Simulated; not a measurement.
# Notes on CaClF

```
Ca F Cl
1.0
     4.05640    0.00000    0.00000
     0.00000    4.05640    0.00000
     0.00000    0.00000    6.84070
Ca F Cl
2 2 2
Direct
  0.25000 0.25000 0.20150
  0.75000 0.75000 0.79850
  0.75000 0.25000 0.00000
  0.25000 0.75000 0.00000
  0.25000 0.25000 0.64290
  0.75000 0.75000 0.35710
```

The numbers come from plane-wave PAW DFT: r2SCAN, no spin polarisation, 500 eV, 6×6×4 Γ-centred k points, fermi-dirac occupations (width 0.1 eV). Nothing was relaxed.

Q: Where is the largest force?

A: The largest is on Ca1 (and as large on other atoms): 0.60 eV/Å, components (0.00, 0.00, -0.60). It makes 56° with the line to a nearest neighbour, F3 at 2.45 Å.

Q: Metal or insulator? Give the gap.

A: The gap is 6.23 eV, direct at the points sampled.

Q: What is the formation energy?

A: -3.48 eV an atom against the elements' usual phases (free molecules for gases, crystals otherwise, with no correction for O₂ or N₂), so it is bound against them; other compounds may still compete. Relaxing would lower it.

Q: What do density and ELF say about some of the short contacts?

A: Ca–F at 2.45 Å: least valence density 0.17 e/Å³ and ELF 0.04 there, a closed-shell (ionic or weak) contact. F–F at 2.87 Å: least valence density 0.07 e/Å³ and ELF 0.02 there, a closed-shell (ionic or weak) contact. Cl–Ca at 3.02 Å: least valence density 0.10 e/Å³ and ELF 0.04 there, a closed-shell (ionic or weak) contact. Both are smooth PAW fields, read partly inside the augmentation spheres.

Q: Give the Bader charges.

A: Bader charges in e: Ca +1.69, Cl -0.83, F -0.86. In the mean Ca gives up most and F takes most.

Q: Is the cell too large or too small?

A: The pressure is -5.6 GPa (compression positive), so with the atoms held at these fractions the cell would first shrink. The principal stresses -5.9, -5.9, -4.9 GPa differ, so its shape would change too.

Origin: a known structure type with other elements, at an estimated volume, so it need not be a known compound.

The run behind this (6 atoms in its input) needed 34 s on one thread (processor not recorded). The program was a development build.
